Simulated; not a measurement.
## P, simple cubic: geometry optimisation

All numbers below come from an electronic-structure code, DFT, PBEsol, plane waves (420 eV) with PAW, scalar-relativistic. (PAW data from PBE, frozen cores regenerated.)

k-point mesh 12×12×12, Fermi-Dirac smearing 0.1 eV, no spin polarisation. Cell and atoms relax.

Starting structure:

```yaml
crystal:
  lattice:
    - [2.54276, 0.00000, 0.00000]
    - [0.00000, 2.54276, 0.00000]
    - [0.00000, 0.00000, 2.54276]
  atoms:
    - { symbol: P, position: [0.00000, 0.00000, 0.00000] }
```

Problem. What cell does the relaxation end in?

Solution. Pm-3m with a = 2.416 Å; 14.11 Å³ per atom against 16.44 at the start (-14.2 %).

Problem. How much energy does the relaxation gain?

Solution. 103.3 meV per atom.

Path of the relaxation (the plane waves are chosen anew near the end, which can shift the energy a little):

| step | E − E(final) (meV/atom) | V (Å³/atom) | P (GPa) | max force (eV/Å) |
| --- | --- | --- | --- | --- |
| 0 | 103.33 | 16.441 | -12.68 | 0.000 |
| 1 | 11.18 | 14.797 | -4.90 | 0.000 |
| 2 | 0.73 | 13.922 | 1.74 | 0.000 |
| 3 | -0.19 | 14.141 | -0.27 | 0.000 |
| 4 | -0.22 | 14.110 | 0.00 | 0.000 |
| 5 | 0.00 | 14.110 | -0.03 | 0.000 |

The PBEsol relaxation behind this needed 2 s of wall time on 2 threads of AMD EPYC 7R43 (Zen 3). The command was `dft run input.yaml --threads 2 --pin off --max-ram 5120MiB --backend cpu --events-out ev --progress --plain --runs-dir out`. The host was shared with other jobs. The program was a development build.
